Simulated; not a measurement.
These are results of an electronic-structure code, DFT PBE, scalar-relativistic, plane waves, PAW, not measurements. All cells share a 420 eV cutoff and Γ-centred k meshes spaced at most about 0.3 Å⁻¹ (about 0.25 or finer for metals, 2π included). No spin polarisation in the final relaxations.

These are static total energies at zero pressure. All come from trial cells, and lower structures may exist.

Question: Which of these relaxed structures of Hf2C is the lowest in energy?
1.

```cif
data_structure
_symmetry_space_group_name_H-M 'P6_3/mmc'
_symmetry_Int_Tables_number 194
_cell_length_a 3.2476
_cell_length_b 3.2476
_cell_length_c 11.0266
_cell_angle_alpha 90.000
_cell_angle_beta 90.000
_cell_angle_gamma 120.000
_cell_volume 100.71
loop_
_atom_site_label
_atom_site_type_symbol
_atom_site_symmetry_multiplicity
_atom_site_Wyckoff_symbol
_atom_site_fract_x
_atom_site_fract_y
_atom_site_fract_z
_atom_site_occupancy
Hf1 Hf 4 f 0.33333 0.66667 0.62401 1
C1 C 2 c 0.33333 0.66667 0.25000 1
```

2.

```cif
data_structure
_symmetry_space_group_name_H-M 'R-3m:H'
_symmetry_Int_Tables_number 166
_cell_length_a 4.1524
_cell_length_b 4.1524
_cell_length_c 9.3616
_cell_angle_alpha 90.000
_cell_angle_beta 90.000
_cell_angle_gamma 120.000
_cell_volume 139.79
loop_
_atom_site_label
_atom_site_type_symbol
_atom_site_symmetry_multiplicity
_atom_site_Wyckoff_symbol
_atom_site_fract_x
_atom_site_fract_y
_atom_site_fract_z
_atom_site_occupancy
Hf1 Hf 6 c 0.33333 0.66667 0.91797 1
C1 C 3 a 0.00000 0.00000 0.00000 1
```

3.

```cif
data_structure
_symmetry_space_group_name_H-M 'P4/mmm'
_symmetry_Int_Tables_number 123
_cell_length_a 3.9435
_cell_length_b 3.9435
_cell_length_c 3.0595
_cell_angle_alpha 90.000
_cell_angle_beta 90.000
_cell_angle_gamma 90.000
_cell_volume 47.58
loop_
_atom_site_label
_atom_site_type_symbol
_atom_site_symmetry_multiplicity
_atom_site_Wyckoff_symbol
_atom_site_fract_x
_atom_site_fract_y
_atom_site_fract_z
_atom_site_occupancy
Hf1 Hf 2 e 0.00000 0.50000 0.50000 1
C1 C 1 a 0.00000 0.00000 0.00000 1
```

Answer: 1. It has the anti-2H molybdenite type, space group P6_3/mmc (No. 194); the next, 2, with space group R-3m (No. 166), lies 222 meV/atom higher. Counting C atoms around Hf (those within 1.25 times the shortest such distance or 1.15 times the sum of covalent radii, 1.27 where that leaves under three), the lowest has Hf 3 and the next has Hf 4.

Spin–orbit coupling, which can matter for Hf, is left out. Cells relaxed within their symmetry can be saddle points. Some types were kept out of the candidates beforehand, so the set may lack a known form.

Run times: 3 of the runs behind this (PBE cell relaxation; inputs of 3 to 6 atoms) took 3.6 to 8.3 min of wall time each, on one thread of Intel Xeon at 2.5 GHz (Skylake/Cascade Lake). Launch command: `dft run input.yaml --threads 1 --pin off --max-ram 2560MiB --backend cpu --events-out ev --progress --plain --runs-dir out`. The hosts were shared with other jobs. The program was a development build.
